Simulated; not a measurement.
MgCdTe₂ as one 4-atom ordering (R3m) on the zincblende lattice at its r2SCAN geometry, run at 3 levels of theory. Values at 0 K without nuclear motion; no magnetic order is allowed, and the phase may be a hypothetical one.

The PBE+SOC input:
```yaml
crystal:
  lattice:
    - [2.304685389, 1.3306107297, 7.503171328]
    - [-2.304685389, 1.3306107297, 7.503171328]
    - [0.0, -2.6612214595, 7.503171328]
  atoms:
    - { symbol: Mg, position: [1.0008270693, 0.0008270693, 0.0008270693] }
    - { symbol: Cd, position: [0.4994689558, 0.4994689558, 0.4994689558] }
    - { symbol: Te, position: [0.3733188524, 0.3733188524, 0.3733188524] }
    - { symbol: Te, position: [0.8763851224, 0.8763851224, 0.8763851224] }
kpoints:
  mp_grid: { grid: [6, 6, 6] }
  band_path:
    path:
      - [0.0, 0.0, 0.0]
      - [-0.5, -0.5, -0.5]
      - [-0.5, -0.187632931, -0.812367069]
      - [-0.187632931, 0.187632931, -0.5]
      - [0.0, 0.0, -0.5]
      - [0.0, 0.3438164655, -0.3438164655]
      - [-0.3438164655, 0.0, -0.6561835345]
      - [-0.5, 0.0, -0.5]
    npoints: 1
hamiltonian:
  xc: pbe
scf:
  occupations: { method: fixed }
  n_extra_bands: 10
magnetization:
  noncollinear: true
  spin_orbit: true
output:
  forces: true
  stress: true
  eigenvalues: true
```

Main results, then, where recorded, the levels near the gap in eV from the Fermi energy (columns number the bands from 0), one row a point of the path (Γ, T, H₂, H₀, L, S₀, S₂, F):
```
Crystal: 4 atoms, lattice volume = 138.057 Å³
Symmetry: 6 space group operations + 6 with time reversal
Magnetic group: BNS 160.66 (UNI 1296)
```
```
Basis set: ecut = 420 eV, 2713 PW (Γ), FFT grids on a1−a3, a2−a3, a3
k-points: 32 of 216 (time reversal used)
SCF converged after 9 iterations
Free energy (F): -24148.987490 eV
Fermi energy:    6.009065 eV
--- Forces (eV/Å), atoms counted from 1 ---
  atom   1  Mg      0.00000      0.00000      0.00023
  atom   2  Cd      0.00000      0.00000      0.00142
  atom   3  Te      0.00000      0.00000    -0.02813
  atom   4  Te      0.00000      0.00000      0.02646
--- Stress (GPa, compression-positive) ---
        0.897953       0.000000       0.000000
        0.000000       0.897953       0.000000
        0.000000       0.000000       0.878357
  P = ⅓ Tr σ = 0.8914 GPa (8.914 kbar)
```
```tsv
band_54	band_55	band_56	band_57	band_58	band_59	band_60	band_61	band_62	band_63	band_64	band_65	band_66	band_67
-0.834	-0.834	-0.780	-0.780	-0.066	-0.066	0.000	0.000	1.052	1.052	2.329	2.329	4.547	4.547
-1.178	-1.178	-0.677	-0.677	-0.675	-0.675	-0.166	-0.166	1.977	1.977	2.700	2.700	4.998	4.998
-2.672	-2.528	-2.316	-2.262	-1.481	-1.436	-1.387	-1.378	2.819	2.888	3.482	3.505	4.635	4.808
-2.672	-2.528	-2.316	-2.262	-1.481	-1.436	-1.387	-1.378	2.819	2.888	3.482	3.505	4.635	4.808
-2.268	-2.268	-1.960	-1.960	-1.479	-1.479	-1.268	-1.268	2.917	2.917	3.071	3.071	4.352	4.352
-2.818	-2.479	-2.432	-2.176	-1.557	-1.452	-1.397	-1.366	2.829	2.880	3.777	3.910	4.365	4.436
-2.818	-2.479	-2.432	-2.176	-1.557	-1.452	-1.397	-1.366	2.829	2.880	3.777	3.910	4.365	4.436
-2.008	-2.008	-1.634	-1.634	-1.173	-1.173	-0.663	-0.663	1.937	1.937	2.441	2.441	2.948	2.948
```

PBE+SOC gives a direct gap of 1.05 eV at Γ.

r2SCAN. Against the first input these blocks differ (the band path and keys that only write files left aside):
```yaml
hamiltonian:
  xc: r2scan
scf:
  occupations: { method: fixed }
  n_extra_bands: 5
```
(magnetization left out)

```
Basis set: ecut = 500 eV, 3579 PW (Γ), FFT grids on a1−a3, a2−a3, a3
k-points: 32 of 216 (time reversal used)
SCF converged after 7 iterations
Free energy (F): -24187.481286 eV
Fermi energy:    5.495944 eV
--- Forces (eV/Å), atoms counted from 1 ---
  atom   1  Mg      0.00000      0.00000      0.00021
  atom   2  Cd      0.00000      0.00000      0.00015
  atom   3  Te      0.00000      0.00000    -0.00021
  atom   4  Te      0.00000      0.00000    -0.00010
--- Stress (GPa, compression-positive) ---
       -0.003573       0.000000       0.000000
        0.000000      -0.003573       0.000000
        0.000000       0.000000      -0.003138
  P = ⅓ Tr σ = -0.0034 GPa (-0.034 kbar)
```
```tsv
band_27	band_28	band_29	band_30	band_31	band_32	band_33
-0.787	-0.088	0.000	0.000	1.837	3.149	5.421
-0.691	-0.691	-0.151	-0.151	2.694	3.556	5.769
-2.250	-2.115	-1.236	-1.171	3.512	4.166	5.406
-2.250	-2.115	-1.236	-1.171	3.512	4.166	5.406
-1.930	-1.713	-1.288	-1.065	3.565	3.767	5.028
-2.383	-2.045	-1.294	-1.158	3.510	4.544	5.072
-2.383	-2.045	-1.294	-1.158	3.510	4.544	5.072
-1.603	-1.574	-0.662	-0.652	2.627	3.026	3.694
```

With r2SCAN the gap is 1.84 eV and direct, at Γ. The mean stress is close to zero (0.00 GPa).

Q: Another run on the same cell gave
```
Basis set: ecut = 420 eV, 2713 PW (Γ), FFT grids on a1−a3, a2−a3, a3
k-points: 13 of 64 (time reversal used)
hybrid outer 1: dexx = +1.937e-2 eV, tail = 1.64e-4 eV
hybrid outer 2: dexx = +1.733e-6 eV, tail = 6.37e-8 eV, Δε = 2.51e-3 eV, ΔF = 7.11e-4 eV/Å
hybrid SCF converged: 2 outer / 12 inner (+3 warm-up)
Free energy (F): -24151.893291 eV
Fermi energy:    4.899378 eV
--- Forces (eV/Å), atoms counted from 1 ---
  atom   1  Mg      0.00000      0.00000    -0.01533
  atom   2  Cd      0.00000      0.00000    -0.00112
  atom   3  Te      0.00000      0.00000      0.00897
  atom   4  Te      0.00000      0.00000      0.00747
--- Stress (GPa, compression-positive) ---
        0.085630       0.000000       0.000000
        0.000000       0.085630       0.000000
        0.000000       0.000000      -0.107579
  P = ⅓ Tr σ = 0.0212 GPa (0.212 kbar)
```
```tsv
band_27	band_28	band_29	band_30	band_31	band_32	band_33
-0.847	-0.070	0.000	0.000	2.803	4.073	6.512
-0.740	-0.740	-0.166	-0.166	3.775	4.468	6.899
-2.431	-2.290	-1.327	-1.250	4.620	5.197	6.610
-2.431	-2.290	-1.327	-1.250	4.620	5.197	6.610
-2.066	-1.856	-1.390	-1.151	4.670	4.787	6.227
-2.576	-2.216	-1.386	-1.239	4.601	5.643	6.153
-2.576	-2.216	-1.386	-1.239	4.601	5.643	6.153
-1.731	-1.690	-0.703	-0.699	3.682	4.048	4.665
```
Which level of theory gave it?

A: It is PBE0, judged by the exchange loop and the size of the gap (a near hybrid could fit too), on 4×4×4; the blocks that differ from the first input, but for the band path:
```yaml
kpoints:
  mp_grid: { grid: [4, 4, 4] }
hamiltonian:
  xc: pbe0
scf:
  occupations: { method: fixed }
  n_extra_bands: 5
```
(magnetization left out)
The PBE0 gap is direct at Γ: 2.80 eV. The mean stress, 0.0 GPa, is small, and the program warns that its thresholds are loose for a hybrid's stress.

The hybrids run on coarser meshes, which limits their stresses and small splittings of levels.

Totals of different functionals, or with and without spin-orbit coupling, can't be compared.

Only the levels marked +SOC include spin-orbit coupling.

Run times: 6 timed runs behind this (inputs of 4 atoms) took 20 s to 3.4 min of wall time each (median 52 s), on 2 threads of Arm Neoverse V1. For example: r2SCAN single point, 20 s; PBE band structure, 20 s; PBE relaxation, 41 s; r2SCAN relaxation, 76 s; PBE0 single point, 3.4 min. Launch command: `dft run input.yaml --threads 2 --pin off --max-ram 2211MiB --backend cpu --events-out ev --progress --plain --runs-dir out`. This isn't a like-for-like benchmark. The hosts were shared with other jobs. The program was a development build.
